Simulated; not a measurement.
Method: DFT PBE, scalar-relativistic, plane waves, PAW. Several structures of Zn4SO3 were relaxed, and the powder pattern of one of them was computed from 10° to 70° in 2θ (λ = 1.5406 Å; lines under 1 % are left out).

Cu Kα1 powder pattern (kinematic, no thermal factors).
2θ (°) (relative intensity): 18.39 (1), 26.12 (1), 32.14 (100), 37.28 (22), 41.87 (5), 46.09 (7), 53.74 (46), 57.29 (3), 64.01 (33), 67.22 (5)

Task: Which structure gives it?
A.

```
Zn S O
1.0
     3.32449    0.00000    0.00000
     0.00000    3.32449    0.00000
     0.00000    0.00000    8.69189
Zn S O
4 1 3
Direct
  0.00000 0.00000 0.77437
  0.50000 0.50000 0.00000
  0.00000 0.00000 0.22563
  0.50000 0.50000 0.50000
  0.00000 0.00000 0.50000
  0.00000 0.00000 0.00000
  0.50000 0.50000 0.23215
  0.50000 0.50000 0.76785
```

B.

```
Zn S O
1.0
     4.82028    0.00000    0.00000
     0.00000    4.82028    0.00000
     0.00000    0.00000    4.82028
Zn S O
4 1 3
Direct
  0.72936 0.72936 0.27064
  0.72936 0.27064 0.72936
  0.27064 0.72936 0.72936
  0.27064 0.27064 0.27064
  0.00000 0.00000 0.00000
  0.00000 0.50000 0.50000
  0.50000 0.00000 0.50000
  0.50000 0.50000 0.00000
```

C.

```
Zn S O
1.0
     3.42370    0.00000    0.00000
    -1.71185    2.96501    0.00000
     0.00000    0.00000   11.10118
Zn S O
4 1 3
Direct
  0.66667 0.33333 0.03205
  0.66667 0.33333 0.49178
  0.00000 0.00000 0.26205
  0.00000 0.00000 0.72330
  0.00000 0.00000 0.93561
  0.66667 0.33333 0.21123
  0.66667 0.33333 0.67205
  0.00000 0.00000 0.44194
```

Result: B. Its strongest line, at 2θ = 32.14°, has d = λ/(2 sin θ) = 2.783 Å and is the (1 1 1) reflection of the conventional P-43m cell with a = 4.820 Å. The others have their strongest lines at 38.3° (A); 34.3° (C).

The cells needn't be stable.
